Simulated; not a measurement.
Ac₂SeO₂ in the Ce2O2S-type structure

Level of theory: DFT, PBE, scalar-relativistic, no spin polarisation; plane waves to 600 eV with PAW datasets, Γ-centred 6×6×4 mesh, 0.05 eV Gaussian smearing. The datasets are the program's generated set soft_2.

```
Ac O Se
1.0
     4.25218    0.00000    0.00000
    -2.12609    3.68249    0.00000
     0.00000    0.00000    7.43200
Ac O Se
2 2 1
Cartesian
  0.0000 2.4550 2.1313
  2.1261 1.2275 5.3007
  0.0000 2.4550 4.6331
  2.1261 1.2275 2.7989
  0.0000 0.0000 0.0000
```

The start was a prototype's sites filled with these elements, not a measured cell.

The geometry was relaxed with PBE and stays fixed; the gap of the first row includes a band path, the others are on their meshes. A negative pressure means that the level wants a smaller cell.

```csv
level,k-mesh,gap (eV),P (GPa),f electrons (Löwdin),rough cost (core-min)
PBE,6×6×4,2.36,0.0,0.55,–
```

**Question.** One more run on this cell gave a gap of 2.20 eV, a pressure of -0.2 GPa. Which level was it?
A. LDA (6×6×4)
B. r²SCAN (6×6×4)
C. PBE with spin–orbit coupling (6×6×4)
D. PBEsol (6×6×4)

**Answer.** C.

**Question.** One more run on this cell gave a gap of 2.12 eV, a pressure of -5.5 GPa. Which level was it?
A. PBEsol (6×6×4)
B. r²SCAN (6×6×4)
C. PBE with spin–orbit coupling (6×6×4)
D. LDA (6×6×4)

**Answer.** D.

The levels offered and not asked for:
```
 level  k-mesh  gap (eV)  P (GPa)  f electrons (Löwdin)  rough cost (core-min)
PBEsol   6×6×4      2.21     -3.4                  0.56                    0.6
r²SCAN   6×6×4      2.76     -0.5                  0.54                      1
```

**Why the levels differ.**

To first order a pressure P at this geometry moves the equilibrium volume by ΔV/V ≈ P/B0, with B0 = 83 GPa from PBE's equation of state: r²SCAN −0.53/82.8 = −0.6 %, about 23.1 Å³/atom; PBEsol −3.39/82.8 = −4.1 %, about 22.3 Å³/atom; LDA −5.48/82.8 = −6.6 %, about 21.7 Å³/atom (from 23.27). These are estimates, not relaxations, and those over 6 % overshoot where the cell shrinks, since it stiffens.

The pressures rise from LDA over PBEsol to PBE. The gradient terms favour an uneven density and so weaken the binding; PBEsol's are smaller than PBE's, and LDA has none.

Spin–orbit coupling narrows the gap on the mesh by 0.16 eV: it mixes and splits the levels near the band edges, and the outer parts move into the gap.

Kohn–Sham gaps of semilocal functionals lie under measured ones, often by a third or more.

Pressures are a third of the stress tensor's trace; costs are rough, on shared cores.
